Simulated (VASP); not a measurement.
# C (Fm-3m) in VASP: notebook, part 2 of 2

VASP 6.6.1. The steps go on from the part before.

### Step 3. Electric field gradients, PBEsol

Input file INCAR:

```
ALGO     = Normal         # electronic algorithm
EDIFF    = 1E-8           # SCF threshold, eV
ENCUT    = 520            # plane-wave cutoff, eV
GGA      = PS             # functional
ISIF     = 2              # what is computed and relaxed
ISMEAR   = -1             # smearing method
LASPH    = True           # aspherical terms in the spheres
LCHARG   = False          # write CHGCAR
LEFG     = True         
LREAL    = False          # projectors in reciprocal space
LWAVE    = False          # write WAVECAR
NBANDS   = 8              # bands
NELM     = 80             # most SCF steps
PREC     = Accurate       # precision mode
SIGMA    = 0.03           # smearing width, eV
```

Input file KPOINTS:

```
k-points
0
Gamma
  16 16 16
```

Input file POSCAR:

```
C
1.0
    0.0000000000      1.5429626004      1.5429626004
    1.5429626004      0.0000000000      1.5429626004
    1.5429626004      1.5429626004      0.0000000000
C
1
Direct
    0.0000000000      0.0000000000      0.0000000000
```

Potentials or basis: VASP PAW PBE potentials, release 64 (C).

Launch:

```console
$ cat potpaw_PBE.64/C/POTCAR > POTCAR
$ mpirun -np 1 vasp_std > vasp.out
```

OUTCAR:

```text
EDIFF = 1E-8
   ENCUT = 520
   GGA = PS
   ISIF = 2
   ISMEAR = -1
   LASPH = True
   LREAL = False
   NELM = 80
   PREC = Accurate

 ion  position               nearest neighbor table
   1  0.000  0.000  0.000-

  LATTYP: Found a face centered cubic cell.
 ALAT       =     3.0859252008

  Lattice vectors:

 A1 = (   0.0000000000,   1.5429626004,   1.5429626004)
 A2 = (   1.5429626004,   0.0000000000,   1.5429626004)
 A3 = (   1.5429626004,   1.5429626004,   0.0000000000)

Analysis of symmetry for initial positions (statically):
=====================================================================
 Subroutine PRICEL returns:
 Original cell was already a primitive cell.

 Routine SETGRP: Setting up the symmetry group for a
 face centered cubic supercell.

 Subroutine GETGRP returns: Found 48 space group operations
 (whereof 48 operations were pure point group operations)
 out of a pool of 48 trial point group operations.

The static configuration has the point symmetry O_h .

Analysis of symmetry for dynamics (positions and initial velocities):
=====================================================================
 Subroutine PRICEL returns:
 Original cell was already a primitive cell.

 Routine SETGRP: Setting up the symmetry group for a
 face centered cubic supercell.

 Subroutine GETGRP returns: Found 48 space group operations
 (whereof 48 operations were pure point group operations)
 out of a pool of 48 trial point group operations.

The dynamic configuration has the point symmetry O_h .

 Subroutine INISYM returns: Found 48 space group operations
 (whereof 48 operations are pure point group operations),
 and found     1 'primitive' translations

----------------------------------------------------------------------------------------

                                     Primitive cell

  volume of cell :       7.3468

  direct lattice vectors                    reciprocal lattice vectors
     0.000000000  1.542962600  1.542962600    -0.324051924  0.324051924  0.324051924
     1.542962600  0.000000000  1.542962600     0.324051924 -0.324051924  0.324051924
     1.542962600  1.542962600  0.000000000     0.324051924  0.324051924 -0.324051924

  length of vectors
     2.182078636  2.182078636  2.182078636     0.561274397  0.561274397  0.561274397

  position of ions in fractional coordinates (direct lattice)
     0.000000000  0.000000000  0.000000000

  ion indices of the primitive-cell ions
   primitive index   ion index
                 1           1

----------------------------------------------------------------------------------------

 KPOINTS: k-points

Automatic generation of k-mesh.
 Grid dimensions read from file:
 generate k-points for:   16   16   16

 Generating k-lattice:
[... 65 lines left out ...]
   NSW    =      0    number of steps for IOM
   IBRION =     -1    ionic relax: 0-MD 1-quasi-New 2-CG
   NFREE  =      0    steps in history (QN), initial steepest desc. (CG)
   ISIF   =      2    stress and relaxation
   ISYM   =      2    0-nonsym 1-usesym 2-fastsym
   POTIM  = 0.5000    time-step for ionic-motion
   TEBEG  =    0.0;   TEEND  =   0.0 temperature during run
   PSTRESS=    0.0 pullay stress
   NELECT =       4.0000    total number of electrons
   NUPDOWN=      -1.0000    fix difference up-down
   EMIN   =  10.00;   EMAX   =-10.00  energy-range for DOS
   EFERMI =   0.00;   METHOD = LEGACY
   ISMEAR =    -1;   SIGMA  =   0.03  broadening in eV -4-tet -1-fermi 0-gaus
   EFERMI_NEDOS =   21; number of points for ismear=-14 and -15
   IALGO  =     38    algorithm
   IMIX   =      4    mixing-type and parameters
     AMIX     =   0.40;   BMIX     =  1.00
     AMIX_MAG =   1.60;   BMIX_MAG =  1.00
  volume/ion in A,a.u.               =       7.35        49.58
  Fermi-wavevector in a.u.,A,eV,Ry     =   1.336789  2.526164 24.313666  1.787004
  Thomas-Fermi vector in A             =   2.465388
   LORBIT       =      0    0 simple, 1 ext, 2 COOP (PROOUT), +10 PAW based schemes
   GGA     = PS    functional components
   LHFCALC =     F    Hartree Fock is set to
   AEXX    =    0.0000 exact exchange contribution
   IVDW    =     0    specifies the selected vdW correction
   LEPSILON=     F    determine dielectric tensor
   LRPA    =     F    only Hartree local field effects (RPA)
 non-spin polarized calculation
  energy-cutoff  :      520.00
  volume of cell :        7.35
 maximum number of plane-waves:       210
   NGX =  9   NGY =  9   NGZ =  9

 number of electron       4.0000000 magnetization

 Free energy of the ion-electron system (eV)
  ---------------------------------------------------
  ext. energy  EPLUGINS =         0.00000000
  ---------------------------------------------------
  free energy    TOTEN  =        -5.17598417 eV

  energy without entropy =       -5.17448488  energy(sigma->0) =       -5.17523452

 E-fermi :   7.5657     XC(G=0): -12.7680

 val. band max:        7.5649023314   @ k =  -0.3750   0.2500   0.0000
 cond. band min:       7.5784315386   @ k =  -0.4375   0.3125   0.0625
 fundamental gap:      0.0135292072
 Fermi energy:         7.5656789756

 k-point     1 :       0.0000    0.0000    0.0000
  band No.  band energies     occupation
      1     -11.1886      2.00000
      2      15.5036      0.00000
      3      15.5036      0.00000
      4      15.5036      0.00000
      5      37.3695      0.00000
      6      37.3695      0.00000
      7      37.3695      0.00000
      8      38.2663      0.00000
[... 243 lines left out ...]
 k-point    24 :      -0.0625    0.0625    0.0000
  band No.  band energies     occupation
      1     -10.7746      2.00000
      2      14.5194      0.00000
      3      14.8590      0.00000
      4      15.4793      0.00000
      5      34.5646      0.00000
      6      37.8551      0.00000
      7      37.9489      0.00000
      8      38.1758      0.00000

 [... further k-points ...]

------------------------ aborting loop because EDIFF is reached ----------------------------------------

  FORCE on cell =-STRESS in cart. coord.  units (eV):
  Direction    XX          YY          ZZ          XY          YZ          ZX
  --------------------------------------------------------------------------------------
  -------------------------------------------------------------------------------------
  Total       -0.3145145     -0.3145145     -0.3145145     -0.0000000      0.0000000     -0.0000000
  in kB      -68.5890828    -68.5890828    -68.5890828     -0.0000000      0.0000000     -0.0000000
  external PRESSURE =     -68.5890828 kB  Pullay stress =       0.0000000 kB

 VOLUME and BASIS-vectors are now :
 -----------------------------------------------------------------------------
  energy-cutoff  :      520.00
  volume of cell :        7.35
      direct lattice vectors                 reciprocal lattice vectors
     0.000000000  1.542962600  1.542962600    -0.324051924  0.324051924  0.324051924
     1.542962600  0.000000000  1.542962600     0.324051924 -0.324051924  0.324051924
     1.542962600  1.542962600  0.000000000     0.324051924  0.324051924 -0.324051924

 POSITION                                       TOTAL-FORCE (eV/Angst)
 -----------------------------------------------------------------------------------
      0.00000      0.00000      0.00000         0.000000      0.000000      0.000000
 -----------------------------------------------------------------------------------
    total drift:                                0.000000     -0.000000     -0.000000

  FREE ENERGIE OF THE ION-ELECTRON SYSTEM (eV)
  ---------------------------------------------------
  free  energy   TOTEN  =        -5.1759841666 eV

  energy  without entropy=       -5.1744848754  energy(sigma->0) =       -5.17523452

 Electric field gradients (V/A^2)
---------------------------------------------------------------------
 ion       V_xx      V_yy      V_zz      V_xy      V_xz      V_yz
---------------------------------------------------------------------
   1       0.000     0.000    -0.000    -0.000    -0.000    -0.000
---------------------------------------------------------------------

 Electric field gradients after diagonalization (V/A^2)
 (convention: |V_zz| > |V_xx| > |V_yy|)
----------------------------------------------------------------------
 ion       V_xx      V_yy      V_zz     asymmetry (V_yy - V_xx)/ V_zz
----------------------------------------------------------------------
   1       0.000     0.000    -0.000       0.000
----------------------------------------------------------------------

           NMR quadrupolar parameters

 Cq : quadrupolar parameter    Cq=e*Q*V_zz/h
 eta: asymmetry parameters     (V_yy - V_xx)/ V_zz
 Q  : nuclear electric quadrupole moment in mb (millibarn)
----------------------------------------------------------------------
 ion       Cq(MHz)       eta       Q (mb)
----------------------------------------------------------------------
   1      -0.000       0.000       1.000
----------------------------------------------------------------------
```

Run time: 4.1 s. Hardware: 1 thread of Intel Xeon Platinum 8488C (Sapphire Rapids), shared host; peak memory 0.1 GiB.

What came out:

| Quantity | Value |
| --- | --- |
| Free energy | -5.1760 eV |
| Pressure | -6.9 GPa |
| Band gap on the k mesh | none (metal or under the smearing width) |

Levels at points of the mesh, in eV from the Fermi level:
```csv
k point,band 1,band 2,band 3,band 4,band 5
"(0.00, 0.00, 0.00)",-18.75,7.94,7.94,7.94,29.80
"(0.50, 0.00, 0.00)",-9.42,-8.69,6.23,6.23,24.45
"(0.50, 0.50, 0.00)",-6.79,-5.52,2.22,2.22,14.53
```

Electric field gradients, principal values (V/Å²):
| atom | Vxx | Vyy | Vzz |
| --- | --- | --- | --- |
| 1 C | 0.000 | 0.000 | 0.000 |

Caveat: the PAW data sets were made with another functional, which shifts forces and pressure a little.
